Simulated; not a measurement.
# Polymorphs of Be₂RuS₄

Method: DFT PBE, scalar-relativistic, plane waves, PAW. Settings: cutoff 420 eV, Γ-centred meshes spaced at most about 0.3 Å⁻¹, and about 0.25 Å⁻¹ or finer for metals (2π included), Gaussian smearing. Spin is collinear in cells that carry moments; the others ran without spin or lost their moments.

The zero of energy is the elements' standard structures at the same level; no fitted shifts are applied.

Temperature and zero-point effects are left out. The comparison covers the computed candidates alone. No dispersion correction is applied, so the spacing and binding between layers, chains or molecules are poorly described (R-3m at 19.4 Å³/atom), and this can change margins and order among such cells. The reference form of S is held partly by dispersion forces, which this level lacks. Another magnetic order may lie lower.

Invented guesses were relaxed alike, and ends that match in structure, energy and magnetic state were merged. ΔE counts from the first row. Coordination counts S atoms around Be and Ru (those within 1.25 times the shortest such distance or 1.15 times the sum of covalent radii, 1.27 where that leaves under three). The ends were matched against large subsets of the Crystallography Open Database and the Materials Project, so a missing match doesn't prove that a structure is unreported.

| # | reached from | type and space group | atoms | Å³/atom | coordination | ΔE (meV/atom) | gap on mesh (eV) | moments | in databases |
| --- | --- | --- | --- | --- | --- | --- | --- | --- | --- |
| 1 | Na4HgP2 type (R-3m) | R-3m (No. 166) | 7 | 19.4 | Be 4, Ru 6 | 0 | 0.00 | none | no match |
| 2 | Ca2SnS4 type (Cmmm) | Cmmm (No. 65) | 7 | 14.9 | Be 6, Ru 6 | 310 | 0.00 | parallel, 0.7 μB | no match |
| 3 | random cell | R-3m (No. 166) | 7 | 15.9 | Be 4, Ru 6 | 468 | 0.00 | none | no match |

The lowest: Space group R-3m (No. 166), trigonal, a = 3.473 Å, c = 38.986 Å. Be is surrounded by 4 S at 2.09–2.20 Å and 3 Be at 2.56 Å; around Ru lie 6 S at 2.37 Å; S on its first site has 4 Be at 2.09–2.20 Å; around S on its second site lie 3 Ru at 2.37 Å. Its energy over the elements is −0.62 eV/atom. It lies below the elements, which doesn't yet make it stable against other compounds or structures. An observed structure of this formula, if there is one, may be missing.

```
Be Ru S
1.0
     1.73640    1.00251   12.99519
    -1.73640    1.00251   12.99519
     0.00000   -2.00502   12.99519
Be Ru S
2 1 4
Direct
  0.14625 0.14625 0.14625
  0.85375 0.85375 0.85375
  0.00000 0.00000 0.00000
  0.79740 0.79740 0.79740
  0.63416 0.63416 0.63416
  0.20260 0.20260 0.20260
  0.36584 0.36584 0.36584
```

The second: Space group Cmmm (No. 65), orthorhombic, a = 6.662 Å, b = 9.634 Å, c = 3.259 Å. Be is surrounded by 6 S at 2.33–2.41 Å; Ru has 6 S at 2.36–2.37 Å; S on a site of symmetry m2m has 4 Be at 2.33 Å and 1 Ru at 2.37 Å; around S on a site of symmetry 2mm lie 2 Ru at 2.36 Å and 2 Be at 2.41 Å. Counting S atoms around Be and Ru, the first has Be 4, Ru 6 and the second has Be 6, Ru 6. Cells relaxed within their symmetry can be saddle points. Some candidate types were left out of the draw beforehand, so a known form may be missing.
